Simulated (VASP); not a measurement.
## AlO: single point with PBE

Crystal: AlO.

```xyz
2
Lattice="2.7692 0.0000 0.0000 0.0000 2.7692 0.0000 0.0000 0.0000 2.7692" Properties=species:S:1:pos:R:3 pbc="T T T"
Al    1.3506    1.3663    1.3732
O     0.0009    0.0080   -0.0481
```

The cell was built by a generator and needn't be a form met in nature.

The cell isn't the ideal one: atoms moved at random, drawn with an rms of 0.05 Å.

* Program: VASP 6.6.1
* Task: single point
* Functional: PBE
* Potentials or basis: VASP PAW PBE potentials, release 64 (Al, O)
* Cutoff: 520 eV
* k mesh: 10 × 10 × 10
* Occupations: fermi-dirac, width 0.05 eV
* Spin: no spin polarisation

The pressure is -0.1 GPa, the largest force is 0.329 eV/Å and the band gap on the k mesh is none (metal or under the smearing width).

Forces in eV/Å, atoms in the order of the input:
```
Al  -0.201 -0.152  0.212
O    0.201  0.152 -0.212
```

Levels at points of the mesh, in eV from the Fermi level:
| k point | band 3 | band 4 | band 5 | band 6 | band 7 | band 8 |
| --- | --- | --- | --- | --- | --- | --- |
| (0.00, 0.00, 0.00) | -4.39 | -4.39 | -4.39 | 5.70 | 5.70 | 11.11 |
| (0.50, 0.00, 0.00) | -3.83 | -3.83 | 0.17 | 2.19 | 8.70 | 9.74 |
| (0.00, 0.50, 0.00) | -3.83 | -3.83 | 0.17 | 2.19 | 8.70 | 9.74 |
| (0.00, 0.00, 0.50) | -3.83 | -3.83 | 0.17 | 2.19 | 8.70 | 9.74 |
| (0.50, 0.50, 0.00) | -7.94 | -3.34 | -2.40 | 5.01 | 5.02 | 8.08 |
| (0.00, 0.50, 0.50) | -7.94 | -3.34 | -2.40 | 5.01 | 5.02 | 8.08 |
| (0.50, 0.00, 0.50) | -7.94 | -3.34 | -2.40 | 5.01 | 5.02 | 8.08 |
| (0.50, 0.50, 0.50) | -6.39 | -6.39 | 0.69 | 0.69 | 0.70 | 4.47 |

Wall time 31 s on 1 thread of Intel(R) Xeon(R) 6975P-C (Granite Rapids) (shared host), peak memory 0.23 GiB.

Caveat: an odd number of electrons without spin polarisation forces a metal; a magnetic or distorted state may lie lower.
